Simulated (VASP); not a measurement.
# GaN: which input changes matter

Aim: change the input of a sound run on GaN piece by piece and see what each change does. All runs use LDA. The start is a cell from a database of measured crystal structures.

Main program and level: VASP 6.6.1; LDA; plane waves and PAW (Ga_d, N).

The database entry behind the starting cell differs from later determinations by our own check (thin film, about 0.3 % long), so it need not match the best structure at ambient conditions.

### 1. The structure

It takes space group P6_3mc (No. 186, hexagonal). The conventional cell has a = 3.197 Å, b = 3.197 Å, c = 5.207 Å, α = 90.00°, β = 90.00°, γ = 120.00°. Nearest to Ga lie 4 N at 1.95 to 1.97 Å. Nearest to N lie 4 Ga at 1.95 to 1.97 Å. Farther neighbours and most contacts between anions are not listed.

Coordinates:

```
Ga N
1.0
     3.19720    0.00000    0.00000
    -1.59860    2.76886    0.00000
     0.00000    0.00000    5.20700
Ga N
2 2
Direct
  0.66667 0.33333 0.59120
  0.33333 0.66667 0.09120
  0.66667 0.33333 0.96880
  0.33333 0.66667 0.46880
```

### 2. Reference run

A single point writes out density, ELF and potential. LDA, the lowest rung, knows the local density alone.

INCAR reads:

```
SYSTEM = GaN
PREC = Accurate
ENCUT = 520
EDIFF = 1E-06
NELM = 100
ISMEAR = -1
SIGMA = 0.05
LREAL = .FALSE.
ALGO = Normal
GGA = CA
NBANDS = 24
LORBIT = 11
LWAVE = .FALSE.
LCHARG = .TRUE.
ISIF = 2
LELF = .TRUE.
LVHAR = .TRUE.
```

POSCAR reads:

```
GaN
1.0
    3.1972000000      0.0000000000      0.0000000000
   -1.5986000000      2.7688564210      0.0000000000
    0.0000000000      0.0000000000      5.2070000000
Ga N
2 2
Direct
    0.6666666667      0.3333333333      0.5912000000
    0.3333333333      0.6666666667      0.0912000000
    0.6666666667      0.3333333333      0.9688000000
    0.3333333333      0.6666666667      0.4688000000
```

KPOINTS reads:

```
Automatic mesh
0
Gamma
8 8 5
0 0 0
```

The projector-augmented-wave data sets are Ga_d and N (LDA family, release 64).

On the command line:

```bash
$ mpirun -np 4 vasp_std
```

The log of the run:

```text
[banner, memory and clock lines left out]
running    4 mpi-ranks, on    1 nodes
 distrk:  each k-point on    4 cores,    1 groups
 distr:  one band on    1 cores,    4 groups

 POSCAR found type information on POSCAR GaN
 POSCAR found :  2 types and       4 ions
 LDA part: xc-table for (Slater(with rela. corr.)+CA(PZ))
 , standard interpolation
 POSCAR, INCAR and KPOINTS ok, starting setup
 FFT: planning ... GRIDC
 FFT: planning ... GRID_SOFT
 FFT: planning ... GRID
 WAVECAR not read
 entering main loop
       N       E                     dE             d eps       ncg     rms          rms(c)
DAV:   1     0.260416465413E+03    0.26042E+03   -0.18305E+04  1616   0.279E+03
DAV:   2    -0.165701590991E+01   -0.26207E+03   -0.24975E+03  1632   0.498E+02
DAV:   3    -0.310982762136E+02   -0.29441E+02   -0.29209E+02  1720   0.137E+02
DAV:   4    -0.318666277599E+02   -0.76835E+00   -0.76766E+00  1776   0.249E+01
DAV:   5    -0.318824980494E+02   -0.15870E-01   -0.15863E-01  1736   0.315E+00    0.106E+01
DAV:   6    -0.279056869974E+02    0.39768E+01   -0.12909E+01  2504   0.533E+01    0.316E+00
DAV:   7    -0.279348935778E+02   -0.29207E-01   -0.12862E+00  1552   0.900E+00    0.256E+00
DAV:   8    -0.278980782586E+02    0.36815E-01   -0.29783E-01  2416   0.588E+00    0.118E+00
DAV:   9    -0.278744680480E+02    0.23610E-01   -0.82887E-02  2368   0.443E+00    0.367E-01
DAV:  10    -0.278752000836E+02   -0.73204E-03   -0.62971E-03  1576   0.602E-01    0.152E-01
DAV:  11    -0.278749758893E+02    0.22419E-03   -0.14644E-03  2192   0.703E-01    0.608E-02
DAV:  12    -0.278749915455E+02   -0.15656E-04   -0.15233E-04  1536   0.814E-02    0.738E-02
DAV:  13    -0.278749954325E+02   -0.38871E-05   -0.26006E-06  1784   0.128E-02    0.836E-02
DAV:  14    -0.278749890724E+02    0.63601E-05   -0.95765E-07   944   0.181E-02    0.736E-02
DAV:  15    -0.278749831459E+02    0.59265E-05   -0.29266E-06  1368   0.134E-02    0.651E-02
DAV:  16    -0.278749756401E+02    0.75058E-05   -0.44832E-06  1624   0.182E-02    0.460E-02
DAV:  17    -0.278749690396E+02    0.66005E-05   -0.80257E-06  1816   0.298E-02    0.231E-02
DAV:  18    -0.278749675607E+02    0.14789E-05   -0.61906E-06  1840   0.189E-02    0.737E-03
DAV:  19    -0.278749673762E+02    0.18450E-06   -0.41142E-07   808   0.728E-03
   1 F= -.27874967E+02 E0= -.27874967E+02  d E =-.198963E-09
```

Run time: 4.8 s. Hardware: 4 MPI ranks of Intel Xeon 6975P-C (Granite Rapids), shared host; peak memory 0.46 GiB.

Lines that name or quote the potential files are left out of all logs, and their timing lines are given in words.

Parts of OUTCAR (step 2):

```text
ion  position               nearest neighbor table
   1  0.667  0.333  0.591-   4 1.95   4 1.95   4 1.95   3 1.97
   2  0.333  0.667  0.091-   3 1.95   3 1.95   3 1.95   4 1.97
   3  0.667  0.333  0.969-   2 1.95   2 1.95   2 1.95   1 1.97
   4  0.333  0.667  0.469-   1 1.95   1 1.95   1 1.95   2 1.97

  LATTYP: Found a hexagonal cell.
 ALAT       =     3.1972000000
 C/A-ratio  =     1.6286125360

 Subroutine GETGRP returns: Found 12 space group operations
 (whereof  6 operations were pure point group operations)

The static configuration has the point symmetry C_3v.
 The point group associated with its full space group is C_6v.

 Found     30 irreducible k-points:

   k-points           NKPTS =     30   k-points in BZ     NKDIM =     30   number of bands    NBANDS=     24

   dimension x,y,z NGX =    24 NGY =   24 NGZ =   40
   dimension x,y,z NGXF=    48 NGYF=   48 NGZF=   80

   ENCUT  =  520.0 eV  38.22 Ry    6.18 a.u.   5.94  5.94  9.68*2*pi/ulx,y,z

   NELECT =      36.0000    total number of electrons

 k-points in reciprocal lattice and weights: Automatic mesh
   0.00000000  0.00000000  0.00000000       0.003
   0.12500000  0.00000000  0.00000000       0.019
   0.25000000  0.00000000  0.00000000       0.019
   0.37500000  0.00000000  0.00000000       0.019
   0.50000000  0.00000000  0.00000000       0.009
   0.12500000  0.12500000  0.00000000       0.019
   0.25000000  0.12500000  0.00000000       0.038
   0.37500000  0.12500000  0.00000000       0.038
   0.25000000  0.25000000  0.00000000       0.019
[...]
0.25000000  0.25000000  0.40000000       0.038
   0.37500000  0.25000000  0.40000000       0.038

 average (electrostatic) potential at core
       1 -64.8228       2 -64.8228       3 -62.0620       4 -62.0620

 E-fermi :   5.9130

 k-point     1 :       0.0000    0.0000    0.0000
  band No.  band energies     occupation
    ...
     14       3.9372      2.00000
     15       3.9372      2.00000
     16       4.9415      2.00000
     17       4.9661      2.00000
     18       4.9661      2.00000
     19       6.8393      0.00000
     20       9.0600      0.00000
     21      13.9617      0.00000
     22      14.6260      0.00000
     23      14.6260      0.00000
    ...

 k-point     2 :       0.1250    0.0000    0.0000
  band No.  band energies     occupation
    ...
     14       2.8714      2.00000
     15       3.6274      2.00000
     16       3.8110      2.00000
     17       4.7856      2.00000
     18       4.8254      2.00000
     19       7.8685      0.00000
     20       9.9169      0.00000
     21      13.3958      0.00000
     22      13.8930      0.00000
     23      15.0032      0.00000
    ...

 k-point     3 :       0.2500    0.0000    0.0000
  band No.  band energies     occupation
    ...
     14       0.9655      2.00000
     15       2.0974      2.00000
     16       2.9872      2.00000
     17       4.2716      2.00000
     18       4.4643      2.00000
     19       9.1567      0.00000
     20      10.7102      0.00000
     21      12.1687      0.00000
     22      13.2985      0.00000
     23      14.8849      0.00000
    ...

  Total       -1.9323866     -1.9323866     -1.9791592      0.0000000      0.0000000     -0.0000000
  in kB      -67.1655819    -67.1655819    -68.7912977      0.0000000      0.0000000     -0.0000000
  external PRESSURE =     -67.7074872 kB  Pullay stress =       0.0000000 kB

  energy-cutoff  :      520.00
  volume of cell :       46.10
      direct lattice vectors                 reciprocal lattice vectors
     3.197200000  0.000000000  0.000000000     0.312773677  0.180579967  0.000000000
    -1.598600000  2.768856421  0.000000000     0.000000000  0.361159933  0.000000000
     0.000000000  0.000000000  5.207000000     0.000000000  0.000000000  0.192049165

 POSITION                                       TOTAL-FORCE (eV/Angst)
 -----------------------------------------------------------------------------------
      1.59860      0.92295      3.07838         0.000000     -0.000000      0.052683
     -0.00000      1.84590      0.47488        -0.000000      0.000000      0.052683
      1.59860      0.92295      5.04454         0.000000      0.000000     -0.052683
     -0.00000      1.84590      2.44104         0.000000     -0.000000     -0.052683
 -----------------------------------------------------------------------------------
    total drift:                               -0.000001     -0.000001      0.002098

  FREE ENERGIE OF THE ION-ELECTRON SYSTEM (eV)
  ---------------------------------------------------
  free  energy   TOTEN  =       -27.8749673762 eV

  energy  without entropy=      -27.8749673760  energy(sigma->0) =      -27.87496738

 total charge
# of ion       s       p       d       tot
------------------------------------------
    1        0.795   0.898  10.172  11.865
    2        0.795   0.898  10.172  11.865
    3        1.209   2.481   0.000   3.690
    4        1.209   2.481   0.000   3.690
--------------------------------------------------
tot          4.009   6.758  20.344  31.111

[... 3 further parts left out ...]
```

The gap is read on the k-mesh alone, so it is an upper bound where the band edges lie off the mesh. At this level the cell is under a tension of 6.8 GPa, so at these settings it is away from equilibrium.

This step gave:

```yaml
scf_cycles: 19
electrons: 36
bands: 24
irreducible_k_points: 30
symmetry_operations: 12
free_energy_toten: -27.87 eV
fermi_energy: 5.913 eV
pressure: -6.771 GPa
metallic: no
valence_top_at_k: 0, 0, 0
conduction_bottom_at_k: 0, 0, 0
least_direct_gap_at_k: 0, 0, 0
gap_on_the_k_mesh: 1.873 eV
least_direct_gap_on_the_k_mesh: 1.873 eV
```

Force by atom:

| atom | x (eV/Å) | y (eV/Å) | z (eV/Å) | size |
| --- | --- | --- | --- | --- |
| Ga1 | 0.0000 | 0.0000 | 0.0527 | 0.0527 |
| Ga2 | 0.0000 | 0.0000 | 0.0527 | 0.0527 |
| N3 | 0.0000 | 0.0000 | -0.0527 | 0.0527 |
| N4 | 0.0000 | 0.0000 | -0.0527 | 0.0527 |

Electrostatic potential energy in the ac plane at fractional y = 0.333, with atoms of Ga and N within 0.2 Å of it. With pseudopotentials it is smooth inside the atoms' cores, unlike the true potential.

Ten even steps from '_' (-50 eV) to '@' (3 eV):
```
@@@@@@@@@@@@@@%%--__..::__..##@@
@@@@@@@@@@@@@@%%==________--%%@@
@@@@@@@@@@@@@@@@##--____::**@@@@
@@@@@@@@@@@@@@@@@@%%****##%%@@@@
@@@@@@@@@@@@@@@@@@@@%%%%%%@@@@@@
@@@@@@@@@@@@@@@@@@%%%%##%%@@@@@@
@@@@@@@@@@@@@@%%##**++++++##%%@@
@@@@@@@@@@@@@@##++--::::--==**%%
@@@@@@@@@@@@%%++--..____..::++##
%%@@@@@@@@@@##==::________..--**
%%@@@@@@@@@@##==..________..--**
%%@@@@@@@@@@##==::________..--**
@@@@@@@@@@@@%%++--..____..::++##
@@@@@@@@@@@@@@##++--::::--==**%%
@@@@@@@@@@@@@@%%##++++==++**%%@@
@@@@@@@@@@@@@@@@@@%%####%%%%@@@@
@@@@@@@@@@@@@@@@@@@@@@@@@@@@@@@@
@@@@@@@@@@@@@@@@@@@@@@@@@@@@@@@@
@@@@@@@@@@@@@@@@@@@@@@@@@@@@@@@@
@@@@@@@@@@@@@@@@@@@@@@@@@@@@@@@@
@@@@@@@@@@@@@@@@@@@@@@@@@@@@@@@@
@@%%%%%%%%@@@@@@@@@@@@@@@@@@@@@@
@@%%####%%%%@@@@@@@@@@@@@@@@@@@@
%%%%######%%@@@@@@@@%%%%@@@@@@@@
%%%%######%%@@@@%%**====**%%@@@@
@@%%####%%%%@@%%**::______++%%@@
@@@@%%%%%%@@@@%%==____..__::##@@
```
Columns run along a (3.2 Å; values clipped at the 3rd and 97th percentile), rows up along c (5.2 Å). Atoms in or near the plane, at fractional coordinates: Ga at (0.67, 0.59), N at (0.67, 0.97).

ELF in the ac plane at fractional y = 0.333, with atoms of Ga and N within 0.2 Å of it. It is the smooth field of the valence electrons, not physical close to the nuclei.

Ten even steps from '_' (0.03) to '@' (0.85):
```
++::....::==##@@@@**::..++%%@@%%
++::....::==##@@@@##====**%%@@%%
==::......--**%%@@@@%%%%@@@@%%##
--..____..::++##%%@@@@@@@@@@%%**
::________..--++##%%%%@@%%##**==
..________..::--==++++++++==--::
..________....::----====----::..
......__......::::::::::::::::::
::::::::::::::::..________..::::
::--------::::::..__________::::
--==++++++----::..____..____::--
==++******==----..__________::--
==**######++==--::________..----
++########**==--::::......::----
++**######**==--::::::::::::::--
++********++==::::::::::::::::--
==++++++++==--::..............::
::--======--::..____________....
..::----::::..________________..
....::::......__________________
................................
....::::......::----====----::..
::::::::::::::==++**####****==--
::::::::::::==**##%%%%%%%%%%##==
--::::::::--++##@@@@@@@@@@@@%%**
==::::::::--**@@@@%%####%%@@@@##
++::::::::==##@@@@##--::**@@@@%%
```
Columns run along a (3.2 Å), rows up along c (5.2 Å). Atoms in or near the plane, at fractional coordinates: Ga at (0.67, 0.59), N at (0.67, 0.97).

Valence density in the ac plane at fractional y = 0.333, with atoms of Ga and N within 0.2 Å of it. It is the smooth field of the valence electrons, not physical close to the nuclei.

Ten steps, logarithmic in the rise over the least value, from '0' (0 e/Å³) to '9' (16 e/Å³):
```
2111123456666543
2111112356666543
1000012345665432
1000001234554322
0000001223443321
0000001123333221
0000001123444321
1000001246666431
1100011367888642
1111112478999753
2111122579999863
2222222578999753
2222222467888642
2222222246776532
2222222223443222
1222221111221111
1111111101111011
1111110000000000
0011100000000000
0011000000000000
0111100000000000
1111111111111111
1122211122222211
2222222233333322
2222222344554432
2222222345666543
2211223456666543
```
Columns run along a (3.2 Å), rows up along c (5.2 Å). Atoms in or near the plane, at fractional coordinates: Ga at (0.67, 0.59), N at (0.67, 0.97).

The pressure is -6.77 GPa and the largest force 0.053 eV/Å, so the cell is not at a minimum at these settings.

### 3. A single point (LDA), changed input

A single point gives energy, forces and stress at these settings. Some settings are moved from the usual, to see what they do.

Edit INCAR of step 2 so:

```diff
@@ -13,5 +13,5 @@
 LWAVE = .FALSE.
-LCHARG = .TRUE.
+LCHARG = .FALSE.
+KPAR = 4
 ISIF = 2
-LELF = .TRUE.
-LVHAR = .TRUE.
+AMIX = 0.6
```

POSCAR is that of step 2.

KPOINTS reads:

```
Automatic mesh
0
Gamma
10 10 6
0 0 0
```

On the command line:

```bash
$ mpirun -np 4 vasp_std
```

The log of the run:

```text
[banner, memory and clock lines left out]
running    4 mpi-ranks, on    1 nodes
 distrk:  each k-point on    1 cores,    4 groups
 distr:  one band on    1 cores,    1 groups

 POSCAR found type information on POSCAR GaN
 POSCAR found :  2 types and       4 ions
 LDA part: xc-table for (Slater(with rela. corr.)+CA(PZ))
 , standard interpolation
 POSCAR, INCAR and KPOINTS ok, starting setup
 FFT: planning ... GRIDC
 FFT: planning ... GRID_SOFT
 FFT: planning ... GRID
 WAVECAR not read
 entering main loop
       N       E                     dE             d eps       ncg     rms          rms(c)
DAV:   1     0.264802872253E+03    0.26480E+03   -0.18204E+04  2912   0.277E+03
DAV:   2    -0.576768836694E+00   -0.26538E+03   -0.25258E+03  3064   0.509E+02
DAV:   3    -0.309655773637E+02   -0.30389E+02   -0.30168E+02  3152   0.139E+02
DAV:   4    -0.318679159812E+02   -0.90234E+00   -0.89980E+00  3392   0.263E+01
DAV:   5    -0.318826158663E+02   -0.14700E-01   -0.14696E-01  3144   0.308E+00    0.106E+01
DAV:   6    -0.288530633507E+02    0.30296E+01   -0.29145E+01  4672   0.790E+01    0.681E+00
DAV:   7    -0.278789392235E+02    0.97412E+00   -0.44091E+00  4048   0.297E+01    0.261E+00
DAV:   8    -0.278990804193E+02   -0.20141E-01   -0.76733E-01  3056   0.610E+00    0.135E+00
DAV:   9    -0.278754201240E+02    0.23660E-01   -0.74777E-02  3200   0.286E+00    0.501E-01
DAV:  10    -0.278757011146E+02   -0.28099E-03   -0.72013E-03  3160   0.643E-01    0.300E-01
DAV:  11    -0.278754206556E+02    0.28046E-03   -0.14398E-03  4200   0.547E-01    0.356E-02
DAV:  12    -0.278754136375E+02    0.70181E-05   -0.19294E-04  4184   0.268E-01    0.147E-02
DAV:  13    -0.278754113460E+02    0.22915E-05   -0.31818E-05  3168   0.411E-02    0.276E-03
DAV:  14    -0.278754112239E+02    0.12211E-06   -0.12620E-06  2064   0.166E-02
   1 F= -.27875411E+02 E0= -.27875411E+02  d E =-.116268E-09
```

The job ended after 5.4 s (4 MPI ranks; peak memory 0.65 GiB; 19 s of CPU time).

From OUTCAR (step 3):

```text
 Found     56 irreducible k-points:

   k-points           NKPTS =     56   k-points in BZ     NKDIM =     56   number of bands    NBANDS=     24

   NELECT =      36.0000    total number of electrons

 E-fermi :   5.9441

 k-point     1 :       0.0000    0.0000    0.0000
  band No.  band energies     occupation
    ...
     14       3.9366      2.00000
     15       3.9366      2.00000
     16       4.9409      2.00000
     17       4.9654      2.00000
     18       4.9654      2.00000
     19       6.8389      0.00000
     20       9.0599      0.00000
     21      13.9613      0.00000
     22      14.6260      0.00000
     23      14.6260      0.00000
    ...

 k-point     2 :       0.1000   -0.0000    0.0000
  band No.  band energies     occupation
    ...
     14       3.2121      2.00000
     15       3.7306      2.00000
     16       4.1349      2.00000
     17       4.8426      2.00000
     18       4.8749      2.00000
     19       7.5889      0.00000
     20       9.6591      0.00000
     21      13.6520      0.00000
     22      14.0244      0.00000
     23      14.8807      0.00000
    ...

  Total       -1.9331099     -1.9331099     -1.9778578      0.0000000      0.0000000     -0.0000000
  in kB      -67.1907239    -67.1907239    -68.7460634      0.0000000      0.0000000     -0.0000000
  external PRESSURE =     -67.7091704 kB  Pullay stress =       0.0000000 kB

 POSITION                                       TOTAL-FORCE (eV/Angst)
 -----------------------------------------------------------------------------------
      1.59860      0.92295      3.07838        -0.000000      0.000000      0.052717
     -0.00000      1.84590      0.47488         0.000000     -0.000000      0.052717
      1.59860      0.92295      5.04454        -0.000000     -0.000000     -0.052717
     -0.00000      1.84590      2.44104        -0.000000     -0.000000     -0.052717
 -----------------------------------------------------------------------------------
    total drift:                               -0.000001     -0.000001      0.001806

  FREE ENERGIE OF THE ION-ELECTRON SYSTEM (eV)
  ---------------------------------------------------
  free  energy   TOTEN  =       -27.8754112239 eV

  energy  without entropy=      -27.8754112238  energy(sigma->0) =      -27.87541122

 total charge
# of ion       s       p       d       tot
------------------------------------------
    1        0.795   0.898  10.172  11.865
    2        0.795   0.898  10.172  11.865
    3        1.210   2.481   0.000   3.690
    4        1.210   2.481   0.000   3.690
--------------------------------------------------
tot          4.009   6.757  20.344  31.111

[... 7 parts as in an earlier step ...]

[... 6 further parts left out ...]
```

AMIX acts on the way to self-consistency or on speed; a fully converged result doesn't depend on them, though slow mixing can meet EDIFF with the stress still off.

Numbers from this step:

```
SCF cycles           : 14
irreducible k-points : 56
free energy (TOTEN)  : -27.88 eV
Fermi energy         : 5.944 eV
```

Force by atom:

| atom | x (eV/Å) | y (eV/Å) | z (eV/Å) | size |
| --- | --- | --- | --- | --- |
| Ga1 | 0.0000 | 0.0000 | 0.0527 | 0.0527 |
| Ga2 | 0.0000 | 0.0000 | 0.0527 | 0.0527 |
| N3 | 0.0000 | 0.0000 | -0.0527 | 0.0527 |
| N4 | 0.0000 | 0.0000 | -0.0527 | 0.0527 |

Against the reference run the energy at zero smearing moves by -0.11 meV an atom and the pressure by -0.00 GPa.

(Continued in part 2 of 3.)

[Lines on the potential files, build, host, timing and source positions are cut from VASP's logs without a mark.]

[Logs are printed without paths, hosts, clocks, repeated set-up lines and the standing remarks that a program may print on its own settings, such as how far it seeks lower states.]

[Hosts, paths, dates, database ids (printed as entryN), source tags and the programs' standing remarks are cut or masked in the printed files.]

[A measured line is paired with the nearest computed mode of its activity, which favours agreement.]

[In band tables of VASP the shares of atoms and orbitals are scaled to a sum of 1 inside the atoms' spheres.]
